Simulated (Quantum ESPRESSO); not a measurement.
CuO: equation of state with PBE

The system is CuO.

```
Cu O
1.0
     2.55255    0.00000    0.00000
     0.00000    2.55255    0.00000
     0.00000    0.00000    2.55255
Cu O
1 1
Direct
  0.00000 0.00000 0.00000
  0.50000 0.50000 0.50000
```

Measurements of this composition are mostly on another form, of space group No. 15.

| Property | Result |
| --- | --- |
| Program | Quantum ESPRESSO 7.5 |
| Task | equation of state |
| Functional | PBE |
| Potentials or basis | SSSP 1.3 efficiency PBE |
| Cutoff | 748 eV |
| Density cutoff | 5987 eV |
| k mesh | 10 × 10 × 10 |
| Occupations | fermi-dirac, width 0.05 eV |
| Spin | no spin polarisation |

```yaml
Equilibrium_volume: "9.16 Å³/atom (rough: see the caveat)"
Bulk_modulus: 172 GPa (rough)
```

Energy against volume, from the lowest point:
```
volume (Å³/atom)  energy (meV/atom)
           7.817             136.09
           7.983              98.38
           8.149              67.53
           8.316              42.89
           8.482              23.77
           8.648               9.64
           8.815               0.00
```

All runs of the series together: 73 s on 1 thread of Arm Neoverse V2, on a shared host.

Caveat: the minimum lies near or beyond the end of the volumes run; the run has no spin polarisation.
